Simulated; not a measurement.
Method: DFT PBE, scalar-relativistic, plane waves, PAW. All cells share a 420 eV cutoff and Γ-centred k meshes spaced at most about 0.3 Å⁻¹ (about 0.25 or finer for metals, 2π included). No spin polarisation in the final relaxations.

Temperature and zero-point effects are left out. All come from trial cells, and lower structures may exist.

Question: Order these relaxed structures of Mg3SeS2 by energy, lowest first, with the energy over the lowest of them.
A.

```cif
data_structure
_symmetry_space_group_name_H-M 'P6/mmm'
_symmetry_Int_Tables_number 191
_cell_length_a 5.3340
_cell_length_b 5.3340
_cell_length_c 4.9603
_cell_angle_alpha 90.000
_cell_angle_beta 90.000
_cell_angle_gamma 120.000
_cell_volume 122.22
loop_
_atom_site_label
_atom_site_type_symbol
_atom_site_symmetry_multiplicity
_atom_site_Wyckoff_symbol
_atom_site_fract_x
_atom_site_fract_y
_atom_site_fract_z
_atom_site_occupancy
Mg1 Mg 2 c 0.33333 0.66667 0.00000 1
Mg2 Mg 1 b 0.00000 0.00000 0.50000 1
Se1 Se 1 a 0.00000 0.00000 0.00000 1
S1 S 2 d 0.33333 0.66667 0.50000 1
```

B.

```cif
data_structure
_symmetry_space_group_name_H-M 'P-3m1'
_symmetry_Int_Tables_number 164
_cell_length_a 3.7637
_cell_length_b 3.7637
_cell_length_c 9.2236
_cell_angle_alpha 90.000
_cell_angle_beta 90.000
_cell_angle_gamma 120.000
_cell_volume 113.15
loop_
_atom_site_label
_atom_site_type_symbol
_atom_site_symmetry_multiplicity
_atom_site_Wyckoff_symbol
_atom_site_fract_x
_atom_site_fract_y
_atom_site_fract_z
_atom_site_occupancy
Mg1 Mg 1 b 0.00000 0.00000 0.50000 1
Mg2 Mg 2 d 0.66667 0.33333 0.17567 1
Se1 Se 1 a 0.00000 0.00000 0.00000 1
S1 S 2 d 0.33333 0.66667 0.33776 1
```

C.

```cif
data_structure
_symmetry_space_group_name_H-M 'P6/mmm'
_symmetry_Int_Tables_number 191
_cell_length_a 6.5386
_cell_length_b 6.5386
_cell_length_c 3.3883
_cell_angle_alpha 90.000
_cell_angle_beta 90.000
_cell_angle_gamma 120.000
_cell_volume 125.45
loop_
_atom_site_label
_atom_site_type_symbol
_atom_site_symmetry_multiplicity
_atom_site_Wyckoff_symbol
_atom_site_fract_x
_atom_site_fract_y
_atom_site_fract_z
_atom_site_occupancy
Mg1 Mg 3 g 0.50000 0.00000 0.50000 1
Se1 Se 1 a 0.00000 0.00000 0.00000 1
S1 S 2 c 0.33333 0.66667 0.00000 1
```

D.

```cif
data_structure
_symmetry_space_group_name_H-M 'P6/mmm'
_symmetry_Int_Tables_number 191
_cell_length_a 6.2615
_cell_length_b 6.2615
_cell_length_c 3.5764
_cell_angle_alpha 90.000
_cell_angle_beta 90.000
_cell_angle_gamma 120.000
_cell_volume 121.43
loop_
_atom_site_label
_atom_site_type_symbol
_atom_site_symmetry_multiplicity
_atom_site_Wyckoff_symbol
_atom_site_fract_x
_atom_site_fract_y
_atom_site_fract_z
_atom_site_occupancy
Mg1 Mg 3 g 0.50000 0.00000 0.50000 1
Se1 Se 1 b 0.00000 0.00000 0.50000 1
S1 S 2 c 0.33333 0.66667 0.00000 1
```

Answer: B (0 meV/atom), D (346 meV/atom), C (564 meV/atom), A (721 meV/atom). Forms: B Se and S ordered on rock salt sites, P-3m1; D P6/mmm; C P6/mmm; A P6/mmm. Counting S or Se atoms around Mg (for each partner element, those within 1.25 times its shortest distance or 1.15 times the sum of covalent radii, where it is the nearest in units of that sum or under 1.3; a plus sign parts groups by distance over the sum of covalent radii; a slash parts the counts of unlike sites): B has Mg 6; D has Mg 4+2; C has Mg 4; A has Mg 2+3/2+6.

Cells relaxed within their symmetry can be saddle points. Some candidate types were left out of the draw beforehand, so a known form may be missing.

Cost: 4 of the runs behind this (PBE cell relaxation; inputs of 6 atoms) needed 70 s to 3.4 min of wall time each, on one thread of Intel Xeon at 2.5 GHz (Skylake/Cascade Lake). Launch command: `dft run input.yaml --threads 1 --pin off --max-ram 2560MiB --backend cpu --events-out ev --progress --plain --runs-dir out`. The hosts were shared with other jobs. The program was a development build.
